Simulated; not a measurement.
**Calculated ¹⁷O NMR of the central transition for CaAlSiHO₅**

Cell: an entry of the Crystallography Open Database (COD) whose atoms were relaxed with PBE, the cell held.

Space group P2_12_12_1 (No. 19); a = 5.6830, b = 7.0550, c = 8.5420 Å.

| site | Wyckoff | site symmetry | x | y | z |
| --- | --- | --- | --- | --- | --- |
| Ca | 4a | 1 | 0.0292 | 0.3629 | 0.6647 |
| Al | 4a | 1 | 0.7436 | 0.2609 | 0.9954 |
| Si | 4a | 1 | 0.5122 | 0.6202 | 0.8105 |
| H | 4a | 1 | 0.0197 | 0.5255 | 0.9933 |
| O17 | 4a | 1 | 0.4895 | 0.4287 | 0.9295 |
| O21 | 4a | 1 | 0.5739 | 0.7891 | 0.9334 |
| O25 | 4a | 1 | 0.2657 | 0.6482 | 0.7111 |
| O29 | 4a | 1 | 0.7433 | 0.6122 | 0.6933 |
| O33 | 4a | 1 | 0.0047 | 0.3976 | 0.9349 |

One atom of each set is listed.

The numbers come from a DFT calculation (r2SCAN, plane waves and PAW, scalar-relativistic, 500 eV cutoff, Γ-centred 4×3×3 k-points, Fermi–Dirac smearing 0.02 eV).

¹⁷O has I = 5/2 and Q = -25.58 mb (Pyykkö 2018); at 16.4 T its Larmor frequency is ν₀ = 94.7 MHz. Only the quadrupole interaction is simulated: positions count from each site's isotropic chemical shift, and J coupling is left out, as are shift anisotropy and dipolar coupling, which fast spinning averages.

Q: What does the ¹⁷O spectrum (fast magic-angle spinning) show for each site?

A: 

```json
{"site": "O17", "first shell": "1 Si at 1.70 Å, 2 Al at 1.95–2.04 Å; also 1 Ca at 2.49 Å", "C_Q (MHz)": "-4.13", "η": "0.76", "P_Q (MHz)": "4.51", "δ_QIS (ppm)": "-13.6", "breadth (kHz)": "2.94"}
{"site": "O21", "first shell": "1 Si at 1.63 Å; also 1 H at 1.48 Å, 2 Ca at 2.32–2.46 Å", "C_Q (MHz)": "-3.45", "η": "0.23", "P_Q (MHz)": "3.48", "δ_QIS (ppm)": "-8.08", "breadth (kHz)": "1.74"}
{"site": "O25", "first shell": "1 Si at 1.65 Å, 1 Al at 1.94 Å, angle 123°; also 2 Ca at 2.45–2.50 Å", "C_Q (MHz)": "-4.02", "η": "0.25", "P_Q (MHz)": "4.06", "δ_QIS (ppm)": "-11.0", "breadth (kHz)": "2.38"}
{"site": "O29", "first shell": "1 Si at 1.65 Å, 1 Al at 1.91 Å, angle 123°; also 2 Ca at 2.41–2.50 Å", "C_Q (MHz)": "-3.88", "η": "0.44", "P_Q (MHz)": "4.00", "δ_QIS (ppm)": "-10.7", "breadth (kHz)": "2.36"}
{"site": "O33", "first shell": "1 H at 1.03 Å, 2 Al at 1.84–1.86 Å; also 1 Ca at 2.33 Å", "C_Q (MHz)": "-4.81", "η": "0.63", "P_Q (MHz)": "5.12", "δ_QIS (ppm)": "-17.5", "breadth (kHz)": "3.83"}
```

δ_QIS = −(ν_Q²/30ν₀²)[I(I+1) − 3/4](1 + η²/3) × 10⁶ ppm with ν_Q = 3|C_Q|/[2I(2I−1)]; it falls as 1/B₀² in ppm, and the breadth as 1/B₀ in kHz.

At O21 V_zz points along its bond to Si (within 2°). At O33 V_zz points along its shortest bond, to H (within 10°).

The largest force is 0.4 eV/Å, so the atoms aren't at the calculated equilibrium and relaxing them would move these values. The entry's hydrogen positions were far off; the other atoms hardly move on relaxation.

Cost: the run behind this (36 atoms in its input) took 2.6 min (wall time) on one thread of Arm Neoverse V2. Launch command: `dft run input.yaml --threads 1 --pin off --max-ram 3072MiB --backend cpu --events-out ev --progress --plain --runs-dir out`. The host was shared, so the time is rough. The program was a development build.
